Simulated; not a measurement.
# Ta2O5 (Pmmm): the dielectric response by several routes

Wanted: ε∞ of Ta2O5 (Pmmm) from perturbation theory, a sum over states and the RPA step of G0W0, with cost.

Main program and level: unnamed code; linear response on PBE, plane waves, PAW.

**1. Starting point**

It takes space group Pmmm (No. 47, orthorhombic). The conventional cell has a = 3.677 Å, b = 3.897 Å, c = 6.217 Å, α = 90.00°, β = 90.00°, γ = 90.00°. Nearest to Ta lie 6 O at 1.95 to 2.16 Å. Nearest to Ta lie 6 O at 1.84 to 1.98 Å. Nearest to O lie 3 Ta at 1.98 to 2.16 Å. Nearest to O lie 2 Ta at 1.95 Å. O has 2 Ta at 1.84 Å nearest. Nearest to O lie 2 Ta at 1.95 Å. Farther neighbours and most contacts between anions are not listed.

The cell and positions come from the Crystallography Open Database and are kept as given unless a step says otherwise. Spin-orbit coupling is left out unless a step names it. The default PAW set here is soft_2. Its files were made with PBE.

**2. Response to a homogeneous field**

The response to a uniform field gives ε∞, a yardstick for the screening that GW builds on its mesh.

This step: dielectric response by perturbation theory, PBE, plane waves, PAW.

File input.yaml:

```yaml
crystal:
  lattice:
    - [3.677, 0.0, 0.0]
    - [0.0, 3.897, 0.0]
    - [0.0, 0.0, 6.217]
  atoms:
    - { symbol: Ta, position: [0.5, 0.0, 0.5] }
    - { symbol: Ta, position: [0.0, 0.0, 0.0] }
    - { symbol: O, position: [0.0, 0.0, 0.319] }
    - { symbol: O, position: [0.0, 0.0, 0.681] }
    - { symbol: O, position: [0.5, 0.5, 0.5] }
    - { symbol: O, position: [0.5, 0.0, 0.0] }
    - { symbol: O, position: [0.0, 0.5, 0.0] }
kpoints:
  mp_grid: { grid: [6, 6, 4] }
hamiltonian:
  xc: pbe
scf:
  occupations: { method: fixed }
dielectric: {}
```

Run with:

```sh
dft run input.yaml --threads 3 --pin off --max-ram 64512MiB --backend cuda --events-out ev --progress --plain --runs-dir out --devices 1 --max-vram 24GiB  # rebuilt from the run's record
```

Numbers of over 12 decimals in the logs are rounded to 6 here.

The program printed:

```text
GPUs: using 1 of 1 available (devices: 1).
Engine: dft, x86_64-unknown-linux-gnu
Pseudopotentials: kind: paw
Pseudopotential: Ta, paw, valence charge 13, recommended cutoff 420 eV (normal), Ta.paw
Pseudopotential: O, paw, valence charge 6, recommended cutoff 420 eV (normal), O.paw
Functional definition: PBE
  parameter kappa = 0.804
  parameter beta = 0.066725
  exchange = pbe_x(kappa = kappa, mu = beta*pi^2/3)
  correlation = pbe_c(beta = beta)
device memory: the entry about to start is reckoned to put 3.1 GiB on a device that reports 70.6 GiB free (of which the cap on the GPU budget leaves the run 24.0 GiB)
GPU FFT provider: cuFFT
GPU libraries: cuBLAS 13.8.2, cuFFT 12.4.0, cuSOLVER 12.3.4
Crystal: 7 atoms, lattice volume = 89.085 Å³
Basis set: ecut = 420 eV, 1749 PW (Γ), exchange–correlation on 50×54×90 points (8 copies of the dense FFT grid, shifted against one another)
Bands: 35, of which v1, the nominal top of the filled ones, is band 28 counted from 1 (27 counted from 0)
Symmetry: 8 space group operations
k-points: 76 of 144 (irreducible under 1 space group operation, time reversal used)
Non-local potential: Ta, projectors of the file, l = 0: 3, l = 1: 2, l = 2: 2, l = 3: 1
Non-local potential: O, projectors of the file, l = 0: 2, l = 1: 2, l = 2: 1
PAW form: soft (Blöchl's): semilocal exchange-correlation on the pseudo side does not see the compensation charge
PAW one-centre angular grid: Ta, 590 points (default); XC on 64 Gauss nodes
PAW one-centre angular grid: O, 110 points (default); XC on 64 Gauss nodes
Initial density: superposition of atomic densities (neutral atoms: chi_scale 0, normalization atom), corrected by the library's trained network
Initial wavefunctions: pseudopotential atomic-orbital guess
GPU buffer pool allocated for 30375 grid points (all kernels)
GPU transforms: local potential and band sums: pruned to the plane-wave sphere, on 25×27×45
Functional: x = pbe(κ = 0.804, μ = 0.219515), c = pbe(β = 0.066725)
SCF iter   1: F=—  HF=-22706.747694 eV  |F-HF|=—  |Δ(HF+E_count)|=         —  Δρ=8.15e-3  dr2=7.18e-2  ethr=1.77e-3  ⟨swp⟩=4.8  Hψ=10141  notcnv=0  defer=345
preconditioner: auto → Resta (q_TF=auto, 2.525 Å⁻¹)  ε∞=6.2  [insulator: Δε(μ)=0.537 eV  Ē_g=10.898 eV  n_scr=20 (ndim 8)  ℏωp=24.9 eV  f_vac=0.093  ε∞_Penn≈6.2]
SCF iter   2: F=—  HF=-22706.735117 eV  |F-HF|=—  |Δ(HF+E_count)|=   1.26e-2  Δρ=4.06e-3  dr2=1.29e-2  ethr=1.28e-4  ⟨swp⟩=2.2  Hψ=4280  notcnv=0  defer=378
SCF iter   3: F=—  HF=-22706.733617 eV  |F-HF|=—  |Δ(HF+E_count)|=   1.50e-3  Δρ=2.01e-3  dr2=4.56e-3  ethr=2.31e-5  ⟨swp⟩=2.0  Hψ=3757  notcnv=0  defer=380
SCF iter   4: F=—  HF=-22706.733098 eV  |F-HF|=—  |Δ(HF+E_count)|=   5.19e-4  Δρ=4.54e-4  dr2=2.23e-4  ethr=8.14e-6  ⟨swp⟩=2.8  Hψ=3794  notcnv=0  defer=380
SCF iter   5: F=—  HF=-22706.733128 eV  |F-HF|=—  |Δ(HF+E_count)|=   3.01e-5  Δρ=4.09e-4  dr2=1.25e-4  ethr=3.99e-7  ⟨swp⟩=2.0  Hψ=4538  notcnv=0  defer=315
SCF iter   6: F=—  HF=-22706.733132 eV  |F-HF|=—  |Δ(HF+E_count)|=   3.87e-6  Δρ=9.34e-5  dr2=6.97e-6  ethr=2.24e-7  ⟨swp⟩=2.0  Hψ=3900  notcnv=0  defer=161
SCF iter   7: F=—  HF=-22706.733276 eV  |F-HF|=—  |Δ(HF+E_count)|=   1.44e-4  Δρ=6.34e-5  dr2=3.03e-6  ethr=1.24e-8  ⟨swp⟩=2.0  Hψ=4088  notcnv=0  defer=161
SCF iter   8: F=—  HF=-22706.733276 eV  |F-HF|=—  |Δ(HF+E_count)|=   2.24e-7  Δρ=1.46e-5  dr2=1.61e-7  ethr=5.42e-9  ⟨swp⟩=2.0  Hψ=3874  notcnv=0  defer=161
SCF iter   9: F=—  HF=-22706.733276 eV  |F-HF|=—  |Δ(HF+E_count)|=   1.83e-7  Δρ=3.57e-6  dr2=1.36e-8  ethr=2.88e-10  ⟨swp⟩=2.0  Hψ=3819  notcnv=0  defer=161
SCF iter  10: F=—  HF=-22706.733276 eV  |F-HF|=—  |Δ(HF+E_count)|=   2.23e-8  Δρ=1.11e-6  dr2=1.13e-9  ethr=2.42e-11  ⟨swp⟩=2.0  Hψ=3825  notcnv=0  defer=161
SCF iter  11: F=—  HF=-22706.733276 eV  |F-HF|=—  |Δ(HF+E_count)|=   1.42e-9  Δρ=1.37e-6  dr2=1.40e-9  ethr=2.02e-12  ⟨swp⟩=2.3  Hψ=4005  notcnv=0  defer=161
SCF iter  12: F=-22706.733276 eV  HF=-22706.733276 eV  |F-HF|=1.46e-11  |Δ(HF+E_count)|=  2.18e-10  Δρ=1.88e-7  dr2=3.33e-11  ethr=1.00e-12  ⟨swp⟩=7.7  Hψ=9126  notcnv=0
SCF 1 converged in 12 iterations: F = -22706.733276 eV  dr2 = 3.33e-11
  greatest PAW one-centre occupation: 0.999 electrons in one spin orbital (limit 2), on the Ta atom at site 1 (counted from 0), in its partial waves of l = 0
the response reads at least the filled bands of the reference SCF and the lowest empty band at each k-point, and that SCF's band table does not vouch for those bands. The notice of the band table in this run's record says why
device memory: the entry about to start is reckoned to put 0.4 GiB on a device that reports 70.5 GiB free (of which the cap on the GPU budget leaves the run 23.9 GiB)
NSCF: frozen V_eff on 1 k-points
device memory: the entry about to start is reckoned to put 0.4 GiB on a device that reports 70.7 GiB free (of which the cap on the GPU budget leaves the run 23.9 GiB)
NSCF: frozen V_eff on 1 k-points
device memory: the entry about to start is reckoned to put 0.4 GiB on a device that reports 70.7 GiB free (of which the cap on the GPU budget leaves the run 23.9 GiB)
NSCF: frozen V_eff on 1 k-points
device memory: the entry about to start is reckoned to put 0.4 GiB on a device that reports 70.7 GiB free (of which the cap on the GPU budget leaves the run 23.9 GiB)
NSCF: frozen V_eff on 1 k-points
device memory: the entry about to start is reckoned to put 0.4 GiB on a device that reports 70.7 GiB free (of which the cap on the GPU budget leaves the run 23.9 GiB)
NSCF: frozen V_eff on 1 k-points
device memory: the entry about to start is reckoned to put 0.4 GiB on a device that reports 70.7 GiB free (of which the cap on the GPU budget leaves the run 23.9 GiB)
NSCF: frozen V_eff on 1 k-points
device memory: the entry about to start is reckoned to put 0.4 GiB on a device that reports 70.7 GiB free (of which the cap on the GPU budget leaves the run 23.9 GiB)
NSCF: frozen V_eff on 1 k-points
device memory: the entry about to start is reckoned to put 0.4 GiB on a device that reports 70.7 GiB free (of which the cap on the GPU budget leaves the run 23.9 GiB)
NSCF: frozen V_eff on 1 k-points
device memory: the entry about to start is reckoned to put 0.4 GiB on a device that reports 70.7 GiB free (of which the cap on the GPU budget leaves the run 23.9 GiB)
NSCF: frozen V_eff on 1 k-points
device memory: the entry about to start is reckoned to put 0.4 GiB on a device that reports 70.7 GiB free (of which the cap on the GPU budget leaves the run 23.9 GiB)
NSCF: frozen V_eff on 1 k-points
[...]
NSCF: frozen V_eff on 1 k-points
device memory: the entry about to start is reckoned to put 0.4 GiB on a device that reports 70.7 GiB free (of which the cap on the GPU budget leaves the run 23.9 GiB)
NSCF: frozen V_eff on 1 k-points
device memory: the entry about to start is reckoned to put 0.4 GiB on a device that reports 70.7 GiB free (of which the cap on the GPU budget leaves the run 23.9 GiB)
NSCF: frozen V_eff on 1 k-points
device memory: the entry about to start is reckoned to put 0.4 GiB on a device that reports 70.7 GiB free (of which the cap on the GPU budget leaves the run 23.9 GiB)
NSCF: frozen V_eff on 1 k-points
device memory: the entry about to start is reckoned to put 0.4 GiB on a device that reports 70.6 GiB free (of which the cap on the GPU budget leaves the run 23.9 GiB)
NSCF: frozen V_eff on 1 k-points
device memory: the entry about to start is reckoned to put 0.4 GiB on a device that reports 70.6 GiB free (of which the cap on the GPU budget leaves the run 23.9 GiB)
NSCF: frozen V_eff on 1 k-points
device memory: the entry about to start is reckoned to put 0.4 GiB on a device that reports 70.6 GiB free (of which the cap on the GPU budget leaves the run 23.9 GiB)
NSCF: frozen V_eff on 1 k-points
device memory: the entry about to start is reckoned to put 0.4 GiB on a device that reports 70.6 GiB free (of which the cap on the GPU budget leaves the run 23.9 GiB)
NSCF: frozen V_eff on 1 k-points
device memory: the entry about to start is reckoned to put 0.4 GiB on a device that reports 70.6 GiB free (of which the cap on the GPU budget leaves the run 23.9 GiB)
NSCF: frozen V_eff on 1 k-points
device memory: the entry about to start is reckoned to put 0.4 GiB on a device that reports 70.6 GiB free (of which the cap on the GPU budget leaves the run 23.9 GiB)
NSCF: frozen V_eff on 1 k-points
device memory: the entry about to start is reckoned to put 0.4 GiB on a device that reports 70.6 GiB free (of which the cap on the GPU budget leaves the run 23.9 GiB)
NSCF: frozen V_eff on 1 k-points
device memory: the entry about to start is reckoned to put 0.1 GiB (of the 0.1 GiB reckoned in all, the device holds 0.1 GiB already) on a device that reports 70.6 GiB free (of which the cap on the GPU budget leaves the run 23.9 GiB)
device memory: the entry about to start is reckoned to put 1.6 GiB (of the 1.7 GiB reckoned in all, the device holds 0.1 GiB already) on a device that reports 70.6 GiB free (of which the cap on the GPU budget leaves the run 23.9 GiB)
DFPT response loops at Γ: preconditioner auto → Resta (q_TF=auto, 2.525 Å⁻¹)  ε∞=16.9 (no band partly filled); β = 1.00, the filter's whole step (`scf.mixing.beta` (0.50) is not read by the response loops at its default; to damp them type it under 1.00, their step now; it binds the ground state too); Broyden in place of MSR1
── the response to a field inside a basis, on 10×10×6 k-points: an SCF that follows is theirs, and a resumed run solves both again ──
device memory: the entry about to start is reckoned to put 0.4 GiB on a device that reports 62.0 GiB free (of which the cap on the GPU budget leaves the run 23.9 GiB)
GPU FFT provider: cuFFT
GPU libraries: cuBLAS 13.8.2, cuFFT 12.4.0, cuSOLVER 12.3.4
Bands: 29, of which v1, the nominal top of the filled ones, is band 28 counted from 1 (27 counted from 0)
k-points: 75 of 600
Initial density: handed on by an earlier stage of this run
Initial wavefunctions: pseudopotential atomic-orbital guess (no wavefunctions were taken with the density)
GPU buffer pool allocated for 30375 grid points (all kernels)
GPU transforms: band sums: pruned to the plane-wave sphere, on 25×27×45
Eigensolver: Dense (75 Hₖ)
SCF iter   1: F=—  HF=-22706.707607 eV  |F-HF|=—  |Δ(HF+E_count)|=         —  Δρ=4.06e-4  dr2=3.42e-5  ethr=1.00e-1
preconditioner: auto → Resta (q_TF=auto, 2.525 Å⁻¹)  ε∞=10.3  [insulator: Δε(μ)=0.380 eV  Ē_g=8.171 eV  n_scr=20 (ndim 8)  ℏωp=24.9 eV  f_vac=0.094  ε∞_Penn≈10.3]
SCF iter   2: F=—  HF=-22706.707617 eV  |F-HF|=—  |Δ(HF+E_count)|=   9.80e-6  Δρ=1.97e-4  dr2=1.14e-5  ethr=6.10e-8
SCF iter   3: F=—  HF=-22706.707622 eV  |F-HF|=—  |Δ(HF+E_count)|=   5.68e-6  Δρ=7.00e-5  dr2=2.11e-6  ethr=2.04e-8
SCF iter   4: F=-22706.707622 eV  HF=-22706.707622 eV  |F-HF|=3.74e-8  |Δ(HF+E_count)|=   1.11e-7  Δρ=1.05e-5  dr2=9.46e-8  ethr=3.77e-9
SCF 1 converged in 4 iterations: F = -22706.707622 eV  dr2 = 9.46e-8
device memory: the entry about to start is reckoned to put 0.1 GiB (of the 0.2 GiB reckoned in all, the device holds 0.1 GiB already) on a device that reports 61.3 GiB free (of which the cap on the GPU budget leaves the run 23.8 GiB)
device memory: the entry about to start is reckoned to put 2.1 GiB on a device that reports 59.0 GiB free (of which the cap on the GPU budget leaves the run 23.8 GiB)
DFPT response loops at Γ: preconditioner auto → Resta (q_TF=auto, 2.525 Å⁻¹)  ε∞=12.5 (no band partly filled); β = 1.00, the filter's whole step (`scf.mixing.beta` (0.50) is not read by the response loops at its default; to damp them type it under 1.00, their step now; it binds the ground state too); Broyden in place of MSR1
SCF converged after 12 iterations
Free energy (F): -22706.733276 eV
Harris-Foulkes:  -22706.733276 eV  (|F-HF|=1.46e-11)
Internal energy: -22706.733276 eV  (E = F + TS)
E sigma→0 (E₀):  -22706.733276 eV
Fermi energy:    9.258087 eV
--- Per-component energies (eV) ---
  E_band       = -474.433375
  E_kinetic    = 1603.653912
  E_local      = -3739.101408  (includes V_loc(G=0)·N_el)
  E_nonlocal   = 268.528606
  E_hartree    = 1336.605292
  E_xc         = -803.217929
  E_vxc        = -875.118816  (∫ρ·V_xc dr)
  E_paw        = -17584.744993  (= ΣΔE_a)
  E_vpaw       = -405.618928  (= ΣTr[D̂ρ^β])
  E_aug_tail   = 0.012633  (compensation charges beyond the density's cutoff)
  E_ewald      = -3788.469389
  E_smearing   = -0.000000  (= −TS)
  E_closure    = 0.000000  (closes the sum)
  Σ components = -22706.733276   (vs F -22706.733276, Δ=0.00e0)
--- Band table (eV; the first three rows and the last of 76) ---
  k-point 0: bands = [... 24 lower, 7.6715, 8.3482, 8.4291, 8.6192, 9.6113, 10.0306, 10.3873, 11.4702, ... 3 higher]
  k-point 1: bands = [... 24 lower, 7.2581, 8.0912, 8.4157, 8.6173, 10.0386, 10.0566, 10.5242, 11.6622, ... 3 higher]
  k-point 2: bands = [... 24 lower, 7.2123, 7.9964, 8.4035, 8.6151, 10.0466, 10.5005, 10.6796, 11.6486, ... 3 higher]
  k-point 75: bands = [... 24 lower, 6.0372, 6.6882, 8.3336, 9.2581, 10.1694, 12.4111, 12.5829, 13.3954, ... 3 higher]
--- Dielectric response (ions clamped): 3 representative field directions + reference, inside a basis on a mesh of 600 k-points (Σ response iterations 18) ---
  ε∞ (high-frequency dielectric tensor):
        6.829065     0.000000     0.000000
        0.000000     8.069426    -0.000000
        0.000000    -0.000000     5.610616
  Born effective charges Z* (e; rows j = field, columns β = displacement):
    site 0:
         9.27540    0.00000   -0.00000
         0.00000   10.76306    0.00000
        -0.00000   -0.00000    6.25569
    site 1:
         8.95496    0.00000    0.00000
         0.00000    9.72612   -0.00000
         0.00000   -0.00000    6.87819
    site 2:
        -4.20575    0.00000   -0.00000
         0.00000   -1.43165    0.00000
        -0.00000    0.00000   -4.34039
    site 3:
        -4.20575    0.00000   -0.00000
         0.00000   -1.43165    0.00000
        -0.00000    0.00000   -4.34039
    site 4:
        -1.33900    0.00000    0.00000
        -0.00000   -8.75352   -0.00000
         0.00000   -0.00000   -1.07488
    site 5:
        -7.06410   -0.00000   -0.00000
        -0.00000   -1.42852   -0.00000
        -0.00000    0.00000   -1.94006
    site 6:
        -1.41576   -0.00000    0.00000
        -0.00000   -7.44383    0.00000
         0.00000    0.00000   -1.43815
  Z* charge neutrality: 6.090e-3 e pre-enforcement
  solved inside a basis spanned on kpoints, on 10×10×6 k-points, its susceptibility summed on 12×10×6: ε∞ is read to err by 2.9e-2, Z* by 3.9e-2 e (field_mesh: kpoints solves on kpoints); Z* is corrected for what the basis lacks
```

Run time: 23 s. Hardware: 1 × NVIDIA H100 80GB HBM3 (shared by 3 runs) with 3 threads of AMD EPYC 7R13 (Zen 3), shared host; peak memory 2.2 GiB.

In the SCF lines HF is the Harris–Foulkes energy and dr2 the Hartree energy of the density residual, in eV; the loop may stop once dr2 is under the threshold and the program's other checks hold. Hψ counts applications of the Hamiltonian.

This step gave:

* stated error of ε∞: 0.029

One over ε∞ averages 0.15, under the quarter of exact exchange in PBE0, which by this rule of thumb may open the gap too far.

High-frequency dielectric tensor:

```
6.83 0.00 0.00
0.00 8.07 0.00
0.00 0.00 5.61
```

Born effective charge (e), principal values of the symmetric part by kind of site:

```
atom  atoms with these values    low  middle   high   mean
 Ta1                        1   6.26    9.28  10.76   8.76
 Ta2                        1   6.88    8.95   9.73   8.52
  O3                        2  -4.34   -4.21  -1.43  -3.33
  O5                        1  -8.75   -1.34  -1.07  -3.72
  O6                        1  -7.06   -1.94  -1.43  -3.48
  O7                        1  -7.44   -1.44  -1.42  -3.43
```

In full for Ta2:

```
8.95 0.00 0.00
0.00 9.73 0.00
0.00 0.00 6.88
```

(Part 1 of 2 ends here.)

[Paths, hosts, dates, memory and timing lines, banners, echoed tables and standing remarks are left out of the program output.]

[Logs are printed without paths, hosts, clocks, repeated set-up lines and the standing remarks that a program may print on its own settings, such as how far it seeks lower states.]

[Runs of the session that timed out or met a known fault of the program may be left out.]

[Cells called generated may have been cut or substituted from an entry of the Crystallography Open Database or the Materials Project.]

[Hosts, paths, dates, database ids (printed as entryN), source tags and the programs' standing remarks are cut or masked in the printed files.]
